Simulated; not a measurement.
# Re/LiF/Pt under bias, part 2 of 5

Aim: the current through Re/LiF/Pt at finite bias, with the potential solved under that bias. The lower electrode is Re hcp(0001), the upper one Pt fcc(111); the barrier is LiF rock salt(111) (Li and Li faces). In the first transport cell, after relaxation, the nearest pair of electrode and barrier is Re–Li at 2.67 Å, along the normal, at the lower face and Pt–Li at 2.42 Å, along the normal, at the upper one. All share a net of side 2.77 Å, which strains the lower electrode by +0.0 %, the upper one by -1.3 % and the barrier by -3.8 %, against typed lattice constants near PBE's. The first steps treat the bulk electrodes alone.

PBE DFT, plane waves, PAW files (the session's first sound run).

So far: The structure; Layer spacing of the electrode, 2 atoms, electrode Re hcp(0001).

### Step 3. The strained electrode, 3 atoms, electrode Pt fcc(111)

System of this step: Pt. It takes space group R-3m (No. 166, trigonal). The conventional cell has a = 2.770 Å, b = 2.770 Å, c = 6.940 Å, α = 90.00°, β = 90.00°, γ = 120.00°. Pt has 12 Pt at 2.77 to 2.81 Å nearest.

The electrode is held to the junction's net and relaxed along the normal; its spacing is used for the ideal lead layers.

Input file input.yaml:

```yaml
crystal:
  lattice:
    - [2.77, 0.0, 0.0]
    - [-1.385, 2.3988903685, 0.0]
    - [0.0, 0.0, 6.940050289]
  atoms:
    - { symbol: Pt, position: [0.0, 0.0, 0.0] }
    - { symbol: Pt, position: [0.3333333333, 0.6666666667, 0.3333333333] }
    - { symbol: Pt, position: [0.6666666667, 0.3333333333, 0.6666666667] }
kpoints:
  mp_grid: { grid: [18, 18, 5] }
scf:
  occupations: { method: fermi_dirac, width: 0.1 }
  max_iter: 150
hamiltonian:
  xc: pbe
relax:
  f_tol: 0.01
  max_steps: 40
  cell: { fix: [a, b, angles] }
```

Command:

```sh
> dft run input.yaml --threads 4 --pin off --max-ram 16384MiB --backend cpu --events-out ev --progress --plain --runs-dir out
```

Numbers of over 12 decimals in the logs are rounded to 6 here.

The log of the run:

```text
[...]
Crystal: 3 atoms, lattice volume = 46.116 Å³
Basis set: ecut = 420 eV, 911 PW (Γ), exchange–correlation on 40×40×96 points (8 copies of the dense FFT grid, shifted against one another)
Bands: 33, of which v1, the nominal top of the filled ones, is band 27 counted from 1 (26 counted from 0)
Symmetry: 36 space group operations
[...]
k-points: 165 of 1620
[...]
SCF iter   1: F=—  HF=-37569.108460 eV  |F-HF|=—  |Δ(HF+E_count)|=         —  Δρ=2.97e-3  dr2=6.75e-4  ethr=1.77e-3  ⟨swp⟩=5.2  Hψ=19022  notcnv=0
[...]
SCF iter   6: F=-37569.112532 eV  HF=-37569.112532 eV  |F-HF|=2.55e-10  |Δ(HF+E_count)|=   2.39e-9  Δρ=2.64e-6  dr2=2.56e-9  ethr=2.86e-11  ⟨swp⟩=2.0  Hψ=16834  notcnv=0
SCF 1 converged in 6 iterations: F = -37569.112532 eV  dr2 = 2.56e-9
[...]
relax step   1: F+E_penalty+E_count = -37569.11253199 eV  Δ(F+E_penalty+E_count) = +0.000e0 eV  max|allowed force component| = 2.802e-28 eV/Å  Δτ_max = 0.0000 Å  P = +5.079 GPa  Ω = 46.116 Å³  fix = [a, b, alpha, beta, gamma]  reactions: a +6.344, b +6.344 GPa  (6 SCF iters, dr2 threshold 1.00e-7 eV, accepted)
Crystal: 3 atoms, lattice volume = 46.752 Å³
[...]
SCF iter   6: F=-37569.113156 eV  HF=-37569.113156 eV  |F-HF|=1.09e-10  |Δ(HF+E_count)|=   2.47e-9  Δρ=1.92e-6  dr2=1.30e-9  ethr=4.29e-11  ⟨swp⟩=1.2  Hψ=14332  notcnv=0
SCF 2 converged in 6 iterations: F = -37569.113156 eV  dr2 = 1.30e-9
relax step   2: F+E_penalty+E_count = -37569.11315600 eV  Δ(F+E_penalty+E_count) = -6.240e-4 eV  max|allowed force component| = 1.797e-26 eV/Å  Δτ_max = 0.0000 Å  P = +1.699 GPa  Ω = 46.752 Å³  energy of the carried Pulay correction = -2.839e-4 eV  fix = [a, b, alpha, beta, gamma]  reactions: a +3.541, b +3.541 GPa  (6 SCF iters, dr2 threshold 3.00e-7 eV, accepted)
Crystal: 3 atoms, lattice volume = 46.473 Å³
[...]
SCF iter   6: F=-37569.115089 eV  HF=-37569.115089 eV  |F-HF|=2.91e-11  |Δ(HF+E_count)|=  6.04e-10  Δρ=8.61e-7  dr2=2.62e-10  ethr=8.58e-12  ⟨swp⟩=1.0  Hψ=14060  notcnv=0
SCF 3 converged in 6 iterations: F = -37569.115089 eV  dr2 = 2.62e-10
relax step   3: F+E_penalty+E_count = -37569.11508929 eV  Δ(F+E_penalty+E_count) = -1.933e-3 eV  max|allowed force component| = 5.015e-28 eV/Å  Δτ_max = 0.0000 Å  P = +3.131 GPa  Ω = 46.473 Å³  energy of the carried Pulay correction = -1.601e-4 eV  fix = [a, b, alpha, beta, gamma]  reactions: a +4.735, b +4.735 GPa  (6 SCF iters, dr2 threshold 3.00e-7 eV, accepted)
[...]
relax step   4: F+E_penalty+E_count = -37569.11509694 eV  Δ(F+E_penalty+E_count) = -7.650e-6 eV  max|allowed force component| = 6.264e-28 eV/Å  Δτ_max = 0.0000 Å  P = +3.190 GPa  Ω = 46.462 Å³  energy of the carried Pulay correction = -1.550e-4 eV  fix = [a, b, alpha, beta, gamma]  reactions: a +4.784, b +4.784 GPa  (6 SCF iters, dr2 threshold 1.49e-8 eV, accepted)
[...]
SCF iter   8: F=-37569.115251 eV  HF=-37569.115251 eV  |F-HF|=7.28e-12  |Δ(HF+E_count)|=  7.28e-12  Δρ=4.14e-10  dr2=4.97e-17  ethr=1.00e-12  ⟨swp⟩=1.2  Hψ=11602  notcnv=0
SCF 5 converged in 8 iterations: F = -37569.115251 eV  dr2 = 4.97e-17
relax step   5: F+E_penalty+E_count = -37569.11525071 eV  Δ(F+E_penalty+E_count) = -1.538e-4 eV  max|allowed force component| = 2.898e-29 eV/Å  Δτ_max = 0.0000 Å  P = +3.186 GPa  Ω = 46.462 Å³  fix = [a, b, alpha, beta, gamma]  reactions: a +4.782, b +4.782 GPa  stress off target by 4.14e-3 GPa on what of the cell is left free  SCF on the basis re-selected at this cell (its energy is not comparable with the rows above)  (8 SCF iters)
[...]
SCF converged after 8 iterations
Free energy (F): -37569.115251 eV
[...]
Internal energy: -37568.946783 eV  (E = F + TS)
E sigma→0 (E₀):  -37569.031017 eV
Entropy (-TS):   -0.168467 eV (-56.156 meV/atom)
Fermi energy:    22.595822 eV
[...]
--- Stress (GPa, compression-positive) ---
        4.781722       0.000000       0.000000
        0.000000       4.781722       0.000000
        0.000000       0.000000      -0.004136
  P = ⅓ Tr σ = 3.1864 GPa (31.864 kbar)
--- Relaxed structure (4 steps of the walk, 4 accepted, 1 SCFs on fresh bases) ---
[...]
cell:  # Å, volume = 46.4621 Å³
    - [2.770000, 0, 0]
    - [-1.385000, 2.398890, 0]
    - [0, 0, 6.992112]
  atoms:
    - { symbol: Pt, position: [0, 0, 0] }
    - { symbol: Pt, position: [0.333333, 0.666667, 0.333333] }
    - { symbol: Pt, position: [0.666667, 0.333333, 0.666667] }
```

Run time: 13 s. Hardware: 4 threads of Arm Neoverse V1, shared host; peak memory 0.47 GiB; 49 s of CPU time.

Relaxation path:

```
step  energy less that of the first step (eV)  largest force component (eV/Å)  pressure (GPa)  volume (Å³)
   1                                   0.0000                          0.0000            5.08        46.12
   2                                  -0.0006                          0.0000            1.70        46.75
   3                                  -0.0026                          0.0000            3.13        46.47
   4                                  -0.0026                          0.0000            3.19        46.46
  5*                                  -0.0027                          0.0000            3.19        46.46
```

Relaxation steps marked * repeat the geometry before them on a plane-wave basis chosen anew for their cell, so energy and pressure can jump there.

Forces are held to the 36 operations that the run works with; a distortion that breaks them can't arise in this run.

```
conventional cell, symmetrised  before  after  change
                         a (Å)   2.770  2.770  +0.0 %
                         b (Å)   2.770  2.770  +0.0 %
                         c (Å)   6.940  6.992  +0.8 %
              volume (Å³/atom)   15.37  15.49  +0.8 %
```

The relaxed structure:

```xyz
3
Lattice="2.7700 0.0000 0.0000 -1.3850 2.3989 0.0000 0.0000 0.0000 6.9921" Properties=species:S:1:pos:R:3 pbc="T T T"
Pt    0.0000    0.0000    0.0000
Pt    0.0000    1.5993    2.3307
Pt    1.3850    0.7996    4.6614
```

This step gave:

```yaml
free_energy: -37569.1153 eV
fermi_energy: 22.60 eV
pressure: 3.186 GPa
```

### Step 4. Relaxation

System of this step: Re/LiF/Pt. The cell holds 17 atoms: 4 Re, 5 Li, 4 F and 4 Pt. Cell: a = 2.770 Å, b = 2.770 Å, c = 44.836 Å, α = 90.0°, β = 90.0°, γ = 120.0°. Vacuum lies along c.

The starting distances are typed guesses, too rough for a quantity that is exponential in distance. A short slab in vacuum serves: only the barrier and the layers next to it are taken over, and later cells can add or drop layers in the barrier's middle. The dipole correction removes the field that unlike faces would set up across the vacuum.

Input file input.yaml:

```yaml
crystal:
  lattice:
    - [2.77, 0.0, 0.0]
    - [-1.385, 2.3988903685, 0.0]
    - [0.0, 0.0, 44.8360488574]
  atoms:
    - { symbol: Re, position: [0.33333333, 0.66666667, 0.1784278545] }
    - { symbol: Re, position: [0.0, 0.0, 0.2283876537] }
    - { symbol: Re, position: [0.33333333, 0.66666667, 0.278347453] }
    - { symbol: Re, position: [0.0, 0.0, 0.3283072522] }
    - { symbol: Li, position: [0.0, 0.0, 0.3916491405] }
    - { symbol: F, position: [0.33333333, 0.66666667, 0.4185415597] }
    - { symbol: Li, position: [0.66666667, 0.33333333, 0.4454339789] }
    - { symbol: F, position: [0.0, 0.0, 0.4723263981] }
    - { symbol: Li, position: [0.33333333, 0.66666667, 0.4992188173] }
    - { symbol: F, position: [0.66666667, 0.33333333, 0.5261112365] }
    - { symbol: Li, position: [0.0, 0.0, 0.5530036557] }
    - { symbol: F, position: [0.33333333, 0.66666667, 0.5798960749] }
    - { symbol: Li, position: [0.66666667, 0.33333333, 0.6067884941] }
    - { symbol: Pt, position: [0.66666667, 0.33333333, 0.6667848602] }
    - { symbol: Pt, position: [0.0, 0.0, 0.718380622] }
    - { symbol: Pt, position: [0.33333333, 0.66666667, 0.7699763838] }
    - { symbol: Pt, position: [0.66666667, 0.33333333, 0.8215721455] }
kpoints:
  mp_grid: { grid: [12, 12, 1] }
scf:
  occupations: { method: fermi_dirac, width: 0.1 }
  max_iter: 150
hamiltonian:
  xc: pbe
efield:
  axis: 3
  dipole_correction: true
relax:
  f_tol: 0.04
  max_steps: 60
output:
  forces: true
```

The log of the run:

```text
[...]
Crystal: 17 atoms, lattice volume = 297.932 Å³
Basis set: ecut = 420 eV, 5837 PW (Γ), exchange–correlation on 40×40×600 points (8 copies of the dense FFT grid, shifted against one another)
Bands: 105, of which v1, the nominal top of the filled ones, is band 88 counted from 1 (87 counted from 0)
Symmetry: 6 space group operations
[...]
k-points: 19 of 144 (time reversal used)
[...]
SCF iter   1: F=—  HF=-97831.435205 eV  |F-HF|=—  |Δ(HF+E_count)|=         —  Δρ=1.10e-2  dr2=1.80e1  ethr=1.77e-3  p=-0.008 e·Å  D=-4.85e-3 V/Å  ΔV_dip=0.22 eV  dr2_dipole=1.06e1  V_vac-E_F(+/−)=5.26/5.05 eV  ⟨swp⟩=6.9  Hψ=7720  notcnv=0  defer=27
efield: sawtooth ramp at fractional position 0.9500 (placed from the atoms, in the widest stretch of the axis that holds none; the zero of the levels goes with the place), width 0.1000; the density the first Hamiltonian is built on has a dipole p = -0.008 e·Å; the dipole correction subtracts the counter field D = -4.85e-3 V/Å, which shifts the + side's vacuum level by +0.22 eV against the − side's; the planar-averaged density in the ramp window peaks in size at 1.5e-4 e/Å³
[...]
SCF iter   2: F=—  HF=-97831.357880 eV  |F-HF|=—  |Δ(HF+E_count)|=   7.73e-2  Δρ=5.17e-3  dr2=6.07e-1  ethr=1.77e-3  p=-0.025 e·Å  D=-1.49e-2 V/Å  ΔV_dip=0.67 eV  dr2_dipole=2.60e-1  V_vac-E_F(+/−)=5.62/4.95 eV  ⟨swp⟩=2.7  Hψ=2919  notcnv=0  defer=64
[...]
SCF iter   8: F=-97831.316810 eV  HF=-97831.316825 eV  |F-HF|=1.46e-5  |Δ(HF+E_count)|=   8.38e-7  Δρ=3.31e-5  dr2=1.56e-5  ethr=2.29e-8  p=-0.024 e·Å  D=-1.48e-2 V/Å  ΔV_dip=0.66 eV  dr2_dipole=1.53e-7  V_vac-E_F(+/−)=5.68/5.02 eV  ⟨swp⟩=4.2  Hψ=6060  notcnv=0
WARN: efield: at this solve's end the planar-averaged density reaches 1.56e-5 e/Å³ inside the ramp window [0.9277, 0.0723] (bound 1e-5 e/Å³); by the running means of the window's planes the mean density over a ramp is at most 1.40e-5 e/Å³, which is held to the bound (the quickstart, § The vacuum guard, A window that rings); the window's nearer edge stands 4.76 Å from this solve's nearest atom along the axis. Its work [...]
SCF 1 converged in 8 iterations: F = -97831.316810 eV  dr2 = 1.56e-5
[...]
relax step   1: F+E_penalty+E_count = -97831.31681038 eV  Δ(F+E_penalty+E_count) = +0.000e0 eV  max|allowed force component| = 1.640e0 eV/Å  Δτ_max = 0.0000 Å  (8 SCF iters, dr2 threshold 4.00e-5 eV, accepted)
[...]
SCF iter   1: F=—  HF=-97831.739188 eV  |F-HF|=—  |Δ(HF+E_count)|=         —  Δρ=1.44e-2  dr2=7.44e0  ethr=3.10e-3  p=-0.024 e·Å  D=-1.48e-2 V/Å  ΔV_dip=0.66 eV  dr2_dipole=8.05e0  V_vac-E_F(+/−)=5.78/5.12 eV  ⟨swp⟩=5.1  Hψ=4925  notcnv=0  defer=38
efield: sawtooth ramp at fractional position 0.9500 (handed on by an earlier solve), width 0.1000; the density the first Hamiltonian is built on has a dipole p = -0.024 e·Å; the dipole correction subtracts the counter field D = -1.48e-2 V/Å, which shifts the + side's vacuum level by +0.66 eV against the − side's; the planar-averaged density in the ramp window peaks in size at 1.2e-5 e/Å³
[...]
SCF iter   2: F=—  HF=-97831.801686 eV  |F-HF|=—  |Δ(HF+E_count)|=   6.25e-2  Δρ=1.23e-2  dr2=2.14e0  ethr=3.10e-3  p=-0.041 e·Å  D=-2.48e-2 V/Å  ΔV_dip=1.11 eV  dr2_dipole=1.68e-1  V_vac-E_F(+/−)=5.70/4.59 eV  ⟨swp⟩=2.9  Hψ=3272  notcnv=0  defer=74
[...]
SCF iter   7: F=-97831.493425 eV  HF=-97831.493448 eV  |F-HF|=2.35e-5  |Δ(HF+E_count)|=   6.15e-7  Δρ=4.21e-5  dr2=2.34e-5  ethr=5.71e-8  p=-0.031 e·Å  D=-1.87e-2 V/Å  ΔV_dip=0.84 eV  dr2_dipole=2.60e-6  V_vac-E_F(+/−)=5.71/4.87 eV  ⟨swp⟩=3.1  Hψ=7259  notcnv=0
SCF 2 converged in 7 iterations: F = -97831.493425 eV  dr2 = 2.34e-5
[...]
relax step   2: F+E_penalty+E_count = -97831.49342493 eV  Δ(F+E_penalty+E_count) = -1.766e-1 eV  max|allowed force component| = 2.086e0 eV/Å  Δτ_max = 0.1948 Å  (7 SCF iters, dr2 threshold 1.00e-4 eV, accepted)
SCF iter   1: F=—  HF=-97831.839929 eV  |F-HF|=—  |Δ(HF+E_count)|=         —  Δρ=1.62e-2  dr2=8.27e0  ethr=3.10e-3  p=-0.031 e·Å  D=-1.87e-2 V/Å  ΔV_dip=0.84 eV  dr2_dipole=8.42e-1  V_vac-E_F(+/−)=5.68/4.84 eV  ⟨swp⟩=4.9  Hψ=5191  notcnv=0  defer=40
[...]
SCF iter   7: F=-97831.640974 eV  HF=-97831.640988 eV  |F-HF|=1.43e-5  |Δ(HF+E_count)|=   2.96e-7  Δρ=3.85e-5  dr2=1.67e-5  ethr=5.71e-8  p=-0.029 e·Å  D=-1.75e-2 V/Å  ΔV_dip=0.78 eV  dr2_dipole=2.26e-8  V_vac-E_F(+/−)=5.70/4.92 eV  ⟨swp⟩=3.0  Hψ=7181  notcnv=0
SCF 3 converged in 7 iterations: F = -97831.640974 eV  dr2 = 1.67e-5
relax step   3: F+E_penalty+E_count = -97831.64097388 eV  Δ(F+E_penalty+E_count) = -1.475e-1 eV  max|allowed force component| = 3.127e-1 eV/Å  Δτ_max = 0.1940 Å  (7 SCF iters, dr2 threshold 1.00e-4 eV, accepted)
[...]
relax step   4: F+E_penalty+E_count = -97831.66340283 eV  Δ(F+E_penalty+E_count) = -2.243e-2 eV  max|allowed force component| = 9.922e-2 eV/Å  Δτ_max = 0.1024 Å  (8 SCF iters, dr2 threshold 6.11e-6 eV, accepted)
[...]
relax step   5: F+E_penalty+E_count = -97831.66983582 eV  Δ(F+E_penalty+E_count) = -6.433e-3 eV  max|allowed force component| = 5.277e-2 eV/Å  Δτ_max = 0.0668 Å  (10 SCF iters, accepted)
SCF iter   1: F=—  HF=-97831.674548 eV  |F-HF|=—  |Δ(HF+E_count)|=         —  Δρ=2.59e-3  dr2=1.05e-1  ethr=1.09e-4  p=-0.028 e·Å  D=-1.71e-2 V/Å  ΔV_dip=0.77 eV  dr2_dipole=6.05e-3  V_vac-E_F(+/−)=5.69/4.92 eV  ⟨swp⟩=3.4  Hψ=3656  notcnv=0  defer=76
[...]
SCF iter   9: F=-97831.670638 eV  HF=-97831.670638 eV  |F-HF|=3.78e-9  |Δ(HF+E_count)|=   7.38e-9  Δρ=1.44e-6  dr2=2.02e-8  ethr=5.71e-11  p=-0.028 e·Å  D=-1.72e-2 V/Å  ΔV_dip=0.77 eV  dr2_dipole=1.81e-9  V_vac-E_F(+/−)=5.69/4.92 eV  ⟨swp⟩=4.0  Hψ=5993  notcnv=0
SCF 6 converged in 9 iterations: F = -97831.670638 eV  dr2 = 2.02e-8
relax step   6: F+E_penalty+E_count = -97831.67063833 eV  Δ(F+E_penalty+E_count) = -8.025e-4 eV  max|allowed force component| = 1.490e-2 eV/Å  Δτ_max = 0.0295 Å  (9 SCF iters, accepted)
SCF converged after 9 iterations
Free energy (F): -97831.670638 eV
[...]
Internal energy: -97831.375845 eV  (E = F + TS)
E sigma→0 (E₀):  -97831.523242 eV
Entropy (-TS):   -0.294793 eV (-17.341 meV/atom)
Fermi energy:    9.480681 eV
Dipole field:    D = -0.017182 V/Å  (p = -0.028290 e·Å, saw-weighted, corrected)
Work function:   Φ+ = 5.6910 eV   Φ− = 4.9206 eV
Levels:          The Fermi level and band energies are counted from a zero that moves with the ramp; work functions are not
[...]
--- Forces (eV/Å), atoms counted from 1 ---
  atom   1  Re     0.00000000    -0.00000000    -0.01490396
  atom   2  Re     0.00000000     0.00000000    -0.00895538
  atom   3  Re     0.00000000    -0.00000000     0.01391043
  atom   4  Re    -0.00000000     0.00000000     0.00950534
  atom   5  Li     0.00000000    -0.00000000    -0.00211311
  atom   6  F      0.00000000    -0.00000000    -0.00053468
  atom   7  Li    -0.00000000    -0.00000000     0.00280773
  atom   8  F     -0.00000000    -0.00000000    -0.00304859
  atom   9  Li     0.00000000    -0.00000000     0.00204898
  atom  10  F     -0.00000000    -0.00000000    -0.00238591
  atom  11  Li     0.00000000     0.00000000     0.00136546
  atom  12  F      0.00000000     0.00000000    -0.00368599
  atom  13  Li     0.00000000     0.00000000     0.01124527
  atom  14  Pt     0.00000000     0.00000000    -0.00572826
  atom  15  Pt    -0.00000000     0.00000000     0.00528455
  atom  16  Pt     0.00000000    -0.00000000    -0.00314474
  atom  17  Pt     0.00000000    -0.00000000    -0.00166578
  max |Σ_I F_I| component: 1.36e-6 eV/Å
--- Relaxed structure (6 steps of the walk, 6 accepted, 0 SCFs on fresh bases) ---
  F+E_penalty+E_count = -97831.67063833 eV   max|allowed force component| = 1.490e-2 eV/Å
  atoms:
    - { symbol: Re, position: [0.333333, 0.666667, 0.187097] }
    - { symbol: Re, position: [3.047671049865974e-17, 2.6827188085112133e-17, 0.233878] }
    - { symbol: Re, position: [0.333333, 0.666667, 0.286321] }
    - { symbol: Re, position: [3.047671049865974e-17, 2.6827188085112136e-17, 0.333497] }
    - { symbol: Li, position: [3.0476710498659734e-17, 2.6827188085112127e-17, 0.393064] }
    - { symbol: F, position: [0.333333, 0.666667, 0.419424] }
    - { symbol: Li, position: [0.666667, 0.333333, 0.446049] }
    - { symbol: F, position: [3.0476710498659734e-17, 2.6827188085112127e-17, 0.472546] }
    - { symbol: Li, position: [0.333333, 0.666667, 0.499124] }
    - { symbol: F, position: [0.666667, 0.333333, 0.525618] }
    - { symbol: Li, position: [3.047671049865974e-17, 2.6827188085112133e-17, 0.552191] }
    - { symbol: F, position: [0.333333, 0.666667, 0.578734] }
    - { symbol: Li, position: [0.666667, 0.333333, 0.604828] }
    - { symbol: Pt, position: [0.666667, 0.333333, 0.658841] }
    - { symbol: Pt, position: [3.047671049865974e-17, 2.6827188085112136e-17, 0.711974] }
    - { symbol: Pt, position: [0.333333, 0.666667, 0.763908] }
    - { symbol: Pt, position: [0.666667, 0.333333, 0.816060] }
```

It took 89 s on 4 threads; peak memory 1.2 GiB.

This run has no spin polarisation although its electron count is odd.

The steps of the relaxation:

```
step  energy less that of the first step (eV)  largest force component (eV/Å)
   1                                   0.0000                          1.6396
   2                                  -0.1766                          2.0864
   3                                  -0.3242                          0.3127
   4                                  -0.3466                          0.0992
   5                                  -0.3530                          0.0528
   6                                  -0.3538                          0.0149
```

The run keeps the 6 symmetry operations that it works with, so distortions that break them were not tested.

The atoms that moved most (Å):

```
atom     dx     dy      dz  length
 Re1  0.000  0.000   0.389   0.389
 Re3  0.000  0.000   0.358   0.358
Pt14  0.000  0.000  -0.356   0.356
Pt15  0.000  0.000  -0.287   0.287
Pt16  0.000  0.000  -0.272   0.272
Pt17  0.000  0.000  -0.247   0.247
 Re2  0.000  0.000   0.246   0.246
 Re4  0.000  0.000   0.233   0.233
```

Numbers from this step:

```
free energy  : -97831.6706 eV
Fermi energy : 9.481 eV
```

The largest force component on a free atom ends at 0.015 eV/Å. At one or more of this run's solves the program warned of density in the dipole ramp over its bound, where dipole, forces and levels can be off.

(Continued in part 3 of 5.)

[Logs are printed without paths, hosts, clocks, repeated set-up lines and the standing remarks that a program may print on its own settings, such as how far it seeks lower states.]

[Hosts, paths, dates, database ids (printed as entryN), source tags and the programs' standing remarks are cut or masked in the printed files.]
